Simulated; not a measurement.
An input:

```yaml
crystal:
  lattice:
    - [0.0, 2.2967431823, 2.2967431823]
    - [2.2967431823, 0.0, 2.2967431823]
    - [2.2967431823, 2.2967431823, 0.0]
  atoms:
    - { symbol: Co, position: [0.0, 0.0, 0.0], spin: 1.7 }
    - { symbol: Co, position: [0.5, 0.5, 0.5], spin: -1.7 }
hamiltonian:
  xc: revpbe
  pseudopotentials:
    kind: paw
    paw:
      Co: "pseudopotentials/Co.paw"
basis:
  ecutwfc: 420
  fft_grid_basis: typed
kpoints:
  mp_grid: { grid: [19, 19, 19], shift: [0, 0, 0] }
magnetization:
  spin_polarized: true
scf:
  occupations: { method: fermi_dirac, width: 0.05 }
```

Output

```
Engine: dft, aarch64-unknown-linux-gnu
Pseudopotentials: kind: paw
Pseudopotential: Co, paw, valence charge 17, recommended cutoff 420 eV (normal) 
Functional definition: revPBE
  parameter kappa = 1.245
  parameter beta = 0.06672455060314922
  exchange = pbe_x(kappa = kappa, mu = beta*pi^2/3)
  correlation = pbe_c(beta = beta)
Crystal: 2 atoms, lattice volume = 24.231 Å³
Basis set: ecut = 420 eV, 459 PW (Γ)
Bands: 23, of which v1, the nominal top of the filled ones, is band 17 counted from 1 (16 counted from 0)
Symmetry: 48 space group operations
Space group: Fm-3m (ITA 225), of the structure as read, at distance tolerance 2.9e-5 Å
Magnetic group: BNS 225.121 (UNI 1623), of the structure as read, at distance tolerance 2.9e-5 Å
k-points: 220 of 6859
Non-local potential: Co, projectors of the file, l = 0: 3, l = 1: 2, l = 2: 3, l = 3: 1
PAW form: soft (Blöchl's): semilocal exchange-correlation on the pseudo side does not see the compensation charge
PAW frozen core: Co, regenerated for the run's functional, and the local potential with it (the file was generated under x = pbe(κ = 0.804, μ = 0.2195149727645171), c = pbe(β = 0.06672455060314922))
PAW one-centre angular grid: Co, 590 points (default); XC on 64 Gauss nodes
Initial density: superposition of atomic densities (chi_scale 0.1, normalization cell)
Starting moments: Σ|m| = 3.4 μB on 2 of 2 sites
Starting magnetic order: antiferromagnet; a translation exchanges its spin sublattices: spin-degenerate at every k-point
Initial wavefunctions: pseudopotential atomic-orbital guess
Functional: x = revpbe(κ = 1.245, μ = 0.2195149727645171), c = pbe(β = 0.06672455060314922)
iter 1 solved again at ethr=2.65e-3 eV; its pass at ethr=3.10e-3 eV (dr2=9.03e-1 eV) is discarded
SCF iter   1: F=—  HF=-10255.603754 eV  |F-HF|=—  |Δ(HF+E_count)|=         —  Δρ=1.11e-1 (↑1.11e-1 ↓1.11e-1)  dr2=9.03e-1  dr2_m=2.37e0  M=0.000 μB ∫|m|=1.723 μB  β_m=0.30  ethr=2.65e-3  ⟨swp⟩=1.0  Hψ=26241  notcnv=0
Mixer restart at iter 1: flushing history
spin=Collinear: Kerker preconditioning applied to the charge; magnetization (m = ρ↑ − ρ↓) channel mixes plain (no charge-response kernel on spin).
SCF iter   2: F=—  HF=-10255.498331 eV  |F-HF|=—  |Δ(HF+E_count)|=   1.05e-1  Δρ=9.00e-2 (↑9.00e-2 ↓9.00e-2)  dr2=1.41e-2  dr2_m=1.79e0  M=0.000 μB ∫|m|=1.466 μB  β_m=0.65  ethr=2.65e-3  ⟨swp⟩=2.9  Hψ=8077  notcnv=0
...
spin=Collinear: Kerker preconditioning applied to the charge; magnetization (m = ρ↑ − ρ↓) channel mixes plain (no charge-response kernel on spin).
SCF iter   2: F=-10257.698123 eV  HF=-10257.698124 eV  |F-HF|=1.83e-8  |Δ(HF+E_count)|=  5.57e-10  Δρ=8.93e-6 (↑2.02e-6 ↓8.93e-6)  dr2=2.04e-8  dr2_m=2.96e-9  M=3.591 μB ∫|m|=3.747 μB  ethr=1.03e-11  ⟨swp⟩=2.2  Hψ=20070  notcnv=0
SCF 3 converged in 2 iterations: F = -10257.698123 eV  dr2 = 2.04e-8
WARN: the starting moments were not kept: 1 of 2 ended reversed and 1 kept their direction, counting a site from 0.1 of the cell's largest site moment. The largest reversed, site 1 (counted from 0, in the order of the report's site_moments_mub), started with -1.7 μB and closes at +1.8e0 μB in its sphere. The starting moments cancel, and the net magnetisation is 3.6e0 μB in size, over 0.1 of its absolute magnetisation of 3.7e0 μB. The SCF closed on another magnetic arrangement than the starting moments describe; that does not show which of the two is lower. This SCF took its magnetisation from a saved state (the deck's checkpoint.read, a session's seed or a resume), or from the single point or search that the run made first, and not from the starting moments. Where the run's atoms have moved since that state, how it is taken is a key of its own (checkpoint.density_extrapolation: follow_atoms, where typed, takes the whole of its magnetisation to them with its atoms, but for some exceptions; the density_extrapolation keyword of a session's seed is the same key). To be rid of a resumed run's state, run its deck in a fresh run directory. To be rid of the state of a single point that the run made first, give starting moments in the input or, where a deck that gives them still makes one, type scf.lower_state_search: off. To try another start, run it without that state.
SCF converged after 2 iterations
Magnetization: 3.5910 μB (18.7955 up, 15.2045 down)
Absolute magnetization: 3.7468 μB (∫|ρ↑−ρ↓|, with the PAW one-centre terms)
Spin contamination: 0.0424 ħ² per cell (⟨S²⟩ above its minimum at these occupations)
Per-site moments (μB) at R_I (Å): [(1.8110121946713162, 0.9474065626987501), (1.8109590025350264, 0.9474065626987501)]
Free energy (F): -10257.698123 eV
Harris-Foulkes:  -10257.698124 eV  (|F-HF|=1.83e-8)
Internal energy: -10257.671844 eV  (E = F + TS)
E sigma→0 (E₀):  -10257.684984 eV
Entropy (-TS):   -0.026279 eV (-13.140 meV/atom)
Fermi energy:    16.732800 eV
--- Per-component energies (eV) ---
  E_band       = -562.173529
  E_kinetic    = 908.222212
  E_local      = -6169.577694  (includes V_loc(G=0)·N_el)
  E_nonlocal   = 914.827696
  E_hartree    = 2590.163184
  E_xc         = -316.865231
  E_vxc        = -408.326649  (∫ρ·V_xc dr)
  E_paw        = -3043.441714  (= ΣΔE_a)
  E_vpaw       = -987.645352  (= ΣTr[D̂ρ^β])
  E_aug_tail   = 0.000210  (compensation charges beyond the density's cutoff)
  E_ewald      = -5140.934599
  E_core_change = -0.065908  (= ΣΔE_core)
  E_smearing   = -0.026279  (= −TS)
  E_closure    = 0.000000  (closes the sum)
  Σ components = -10257.698123   (vs F -10257.698123, Δ=0.00e0)
--- Band table (eV; the first three rows and the last of 440) ---
  k-point 0 ↑: bands = ["-79.7150", "-79.5679", "-43.0121", "-43.0121", "-43.0121", "-42.7202", "-42.7202", "-42.7202", "8.1017", "12.1788", "12.1788", "12.3009", "12.3009", "12.3009", "15.6568", "15.6568", "15.6568", "16.9198", "16.9198", "28.6944", "28.6944", "28.6944", "29.7888"]
  k-point 1 ↑: bands = ["-79.7140", "-79.5692", "-43.0105", "-43.0102", "-43.0102", "-42.7226", "-42.7223", "-42.7223", "8.1661", "12.2003", "12.2003", "12.2987", "12.3266", "12.3266", "15.6364", "15.6410", "15.6410", "16.8713", "16.8713", "28.1277", "28.6752", "28.6752", "29.7455"]
  k-point 2 ↑: bands = ["-79.7109", "-79.5721", "-43.0057", "-43.0046", "-43.0046", "-42.7297", "-42.7284", "-42.7284", "8.3579", "12.2644", "12.2644", "12.2939", "12.4032", "12.4032", "15.5772", "15.5933", "15.5933", "16.7301", "16.7301", "26.7753", "28.6330", "28.6330", "29.8333"]
  k-point 219 ↓: bands = ["-77.4648", "-77.4612", "-40.9640", "-40.9575", "-40.7569", "-40.7236", "-40.5284", "-40.5232", "13.4438", "13.6510", "13.8876", "13.9823", "15.3124", "15.6803", "16.6990", "16.7746", "17.4346", "17.5241", "18.9936", "19.1474", "21.7606", "21.9634", "32.9905"]
```

Timing: the run behind this (2 atoms in its input) took 49 s (wall time) on 2 threads of Arm Neoverse V2. The host was shared with other jobs. The program was a development build.
